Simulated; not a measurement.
Theory: DFT PBE, scalar-relativistic, plane waves, PAW. All cells share a 420 eV cutoff and Γ-centred k meshes spaced about 0.3 Å⁻¹ or finer (0.25 for metals, 2π included). No spin polarisation.

Relaxed structures of SrB3Pd2, with energies over the first row. Coordination counts B atoms around Pd and Sr (those within 1.25 times the shortest such distance or 1.15 times the sum of covalent radii; a plus sign parts nearer from farther groups; a slash parts the counts of unlike sites).

| # | form | sites | V (Å³/atom) | coordination | ΔE (meV/atom) |
| --- | --- | --- | --- | --- | --- |
| 1 | Cmmm | Sr 2b; B 4i, 2d; Pd 4f | 12.6 | Sr 10, Pd 6 | 0 |
| 2 | Pm | Sr 1b; B 1b, 1a, 1a; Pd 1b, 1a | 13.4 | Sr 8, Pd 3/4+1 | 32 |
| 3 | P2/m | Sr 1b; B 1a, 2m; Pd 2m | 18.5 | Sr 2+4, Pd 3+2 | 55 |
| 4 | C2/m | Sr 2d; B 2c, 4g; Pd 4i | 14.9 | Sr 2+6, Pd 1+4 | 143 |
| 5 | Pmm2 | Sr 1d; B 1b, 1b, 1d; Pd 1c, 1a | 14.3 | Sr 4+2, Pd 2/2+4 | 143 |

A further structure, relaxed alike:

```cif
data_structure
_symmetry_space_group_name_H-M 'Cm'
_symmetry_Int_Tables_number 8
_cell_length_a 5.6736
_cell_length_b 7.5537
_cell_length_c 4.2386
_cell_angle_alpha 90.000
_cell_angle_beta 106.902
_cell_angle_gamma 90.000
_cell_volume 173.80
loop_
_atom_site_label
_atom_site_type_symbol
_atom_site_symmetry_multiplicity
_atom_site_Wyckoff_symbol
_atom_site_fract_x
_atom_site_fract_y
_atom_site_fract_z
_atom_site_occupancy
Sr1 Sr 2 a 0.57684 0.00000 0.71796 1
B1 B 4 b 0.56776 0.38599 0.68729 1
B2 B 2 a 0.93913 0.00000 0.35036 1
Pd1 Pd 4 b 0.65628 0.69622 0.19930 1
```

Question: Where does it fall in the ranking, and at what energy?

Answer: It falls between rows 3 and 4, 130 meV/atom above row 1, with space group Cm (No. 8) and 14.5 Å³/atom. Counting B atoms around Pd and Sr, this cell has Sr 8+1, Pd 3 and row 1 has Sr 10, Pd 6. This cell holds B–B units of three or more atoms (shortest 1.65 Å); row 1 holds B–B chains (shortest 1.78 Å). Around Sr lie 8 B at 2.86–2.98 Å, 4 Pd at 3.02–3.11 Å, 2 Pd at 3.30 Å, 1 B at 3.50 Å, 2 Pd at 3.64 Å and 2 Pd at 3.86 Å; B on a site of symmetry 1 is surrounded by 2 B at 1.65–1.72 Å, 1 Pd at 2.17 Å, 1 Pd at 2.35 Å, 3 Sr at 2.92–2.98 Å, 1 Pd at 3.00 Å and 1 Pd at 3.13 Å; around B on a site of symmetry m lie 2 B at 1.65 Å, 2 Pd at 2.14 Å, 2 Pd at 2.77 Å and 2 Sr at 2.86–2.92 Å; Pd has 2 B at 2.14–2.17 Å, 1 B at 2.35 Å, 1 B at 2.77 Å, 3 Pd at 2.95–2.96 Å, 1 B at 3.00 Å, 2 Sr at 3.02–3.11 Å, 2 B at 3.13–3.26 Å, 1 Sr at 3.30 Å, 1 Sr at 3.64 Å, 2 B at 3.70–3.75 Å and 1 Sr at 3.86 Å.

The k mesh leaves some 4 meV/atom of noise in the energy of each metallic cell. Trial moments fell under 0.15 μB along the way in Cmmm, Pm, P2/m, Cm, C2/m and Pmm2; another start might hold them. Row 1 has imaginary phonons (to 109i cm⁻¹), so it is a saddle point at this level. A kick in its own cell came back all the same. Other cells relaxed within their symmetry can be saddle points.

Wall time of the runs, where recorded: PBE single point (6 runs, 6 atoms), 13 to 41 s each on one thread; PBE cell relaxation (6 runs, 6 atoms), 57 s to 5.8 min each on one thread; PBE phonon run, 11 min on 3 threads. They ran on Arm Neoverse V2. Launch command of the longest: `dft run input.yaml --threads 3 --pin off --max-ram 7680MiB --backend cpu --events-out ev --progress --plain --runs-dir out`. This isn't a like-for-like benchmark. The hosts were shared, so the times are rough. The program was a development build.
